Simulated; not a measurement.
Level of theory: DFT PBE, scalar-relativistic, plane waves, PAW. All cells share a 420 eV cutoff and Γ-centred k meshes spaced about 0.3 Å⁻¹ or finer (0.25 for metals, 2π included). No spin polarisation.

All energies are static (0 K, no zero-point motion).

Two relaxed structures of In₃Sb₂As:

A.

```cif
data_structure
_symmetry_space_group_name_H-M 'P1'
_symmetry_Int_Tables_number 1
_cell_length_a 4.5586
_cell_length_b 6.4984
_cell_length_c 7.3046
_cell_angle_alpha 66.837
_cell_angle_beta 86.102
_cell_angle_gamma 69.623
_cell_volume 185.90
loop_
_atom_site_label
_atom_site_type_symbol
_atom_site_symmetry_multiplicity
_atom_site_Wyckoff_symbol
_atom_site_fract_x
_atom_site_fract_y
_atom_site_fract_z
_atom_site_occupancy
In1 In 1 a 0.33245 0.84354 0.85268 1
In2 In 1 a 0.94597 0.23929 0.03692 1
In3 In 1 a 0.08202 0.76376 0.40081 1
Sb1 Sb 1 a 0.69878 0.56197 0.25848 1
Sb2 Sb 1 a 0.72579 0.11869 0.60990 1
As1 As 1 a 0.36889 0.42819 0.79513 1
```

B.

```cif
data_structure
_symmetry_space_group_name_H-M 'P3m1'
_symmetry_Int_Tables_number 156
_cell_length_a 4.1940
_cell_length_b 4.1940
_cell_length_c 11.3763
_cell_angle_alpha 90.000
_cell_angle_beta 90.000
_cell_angle_gamma 120.000
_cell_volume 173.30
loop_
_atom_site_label
_atom_site_type_symbol
_atom_site_symmetry_multiplicity
_atom_site_Wyckoff_symbol
_atom_site_fract_x
_atom_site_fract_y
_atom_site_fract_z
_atom_site_occupancy
In1 In 1 c 0.66667 0.33333 0.42125 1
In2 In 1 c 0.66667 0.33333 0.10134 1
In3 In 1 a 0.00000 0.00000 0.91618 1
Sb1 Sb 1 b 0.33333 0.66667 0.71899 1
Sb2 Sb 1 b 0.33333 0.66667 0.25687 1
As1 As 1 a 0.00000 0.00000 0.58537 1
```

**Question.** Which would you expect to be lower, and how large is the difference?

**Answer.** A is lower, by 18 meV/atom. A has space group P1 (No. 1), 31.0 Å³/atom and no gap on its mesh; B has space group P3m1 (No. 156), 28.9 Å³/atom and no gap. Counting In or Sb atoms around As (for each partner element, those within 1.25 times its shortest distance or 1.15 times the sum of covalent radii, where it is the nearest in units of that sum or under 1.3; a plus sign parts groups by distance over the sum of covalent radii), A has As 5 and B has As 6+1. A holds Sb–Sb pairs (shortest 2.98 Å); in B the shortest Sb–Sb distance is 4.19 Å. The lower one is the more open, so pressure narrows the difference. Even the lower one lies +0.03 eV/atom against the reference forms of the elements (uncorrected), so neither is stable at this level. In A, In on its first site has 1 As at 2.84 Å, 3 Sb at 2.95–3.03 Å and 1 In at 3.28 Å; around Sb on its first site lie 4 In at 2.96–3.03 Å and 1 Sb at 2.98 Å; around As lie 4 In at 2.80–2.89 Å and 1 Sb at 2.84 Å; 3 more sites not described. In B, In on its first site is surrounded by 3 As at 3.06 Å, 3 Sb at 3.06 Å and 1 In at 3.64 Å; around Sb on its first site lie 3 As at 2.86 Å and 3 In at 3.30 Å; As is surrounded by 3 Sb at 2.86 Å, 3 In at 3.06 Å and 1 In at 3.76 Å; 3 more sites not described. Both come from trial cells of a structure search, whose lowest cell (P1, 34.8 Å³/atom) lies 55 meV/atom below the lower of the two.

For metals, differences of a few meV/atom aren't resolved. Spin–orbit coupling, which can matter for Sb, is left out. Cells relaxed within their symmetry can be saddle points. Some structure types and database cells were kept out of the candidates from the start, so a known form may be missing.

Run times: 3 of the runs behind this (PBE cell relaxation; inputs of 6 atoms) took 2.9 to 14 min of wall time each, on 1 to 4 threads of Arm Neoverse V1. Launch command of the longest: `dft run input.yaml --threads 1 --pin off --max-ram 2560MiB --backend cpu --events-out ev --progress --plain --runs-dir out`. The hosts were shared, so the times are rough. The program was a development build.
